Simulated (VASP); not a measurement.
Runs of VASP 6.6.1 on Cu5C2. The cell holds a slab with vacuum, 7 atoms: a = 2.556 Å, b = 2.556 Å, c = 23.548 Å, α = 90.00°, β = 90.00°, γ = 120.00°. The cell was built by a generator and needn't be a form met in nature.

```tsv
level	potentials or basis	gap on the mesh (eV)	largest force (eV/Å)
PBE+D4	VASP PAW PBE potentials, release 64 (Cu, C)	none	0.75
PBE+TS	VASP PAW PBE potentials, release 64 (Cu, C)	none	0.80
PBE+D3(BJ)	VASP PAW PBE potentials, release 64 (Cu, C)	none	0.80
PBE	VASP PAW PBE potentials, release 64 (Cu, C)	none	(a)
LDA	VASP PAW LDA potentials, release 64 (Cu, C)	none	0.65
```

Alike in all rows: task single point; no spin polarisation; cell as given; k mesh 12 × 12 × 1; cutoff (eV) 520; smearing fermi-dirac 0.05 eV.

Q: Fill in the values left out.

A: (a) 0.59.

Caveats: atom-pairwise D2, TS and ULG terms overbind metals (some runs).

A gap of «none» marks a metal or a gap under the smearing width.

Time and hardware: 5 timed runs behind this (inputs of 7 atoms) took 3.9 to 4.5 min of wall time each (median 4.1 min), on one MPI rank of Intel Xeon Platinum 8488C (Sapphire Rapids). The hosts were shared, so the times are rough.
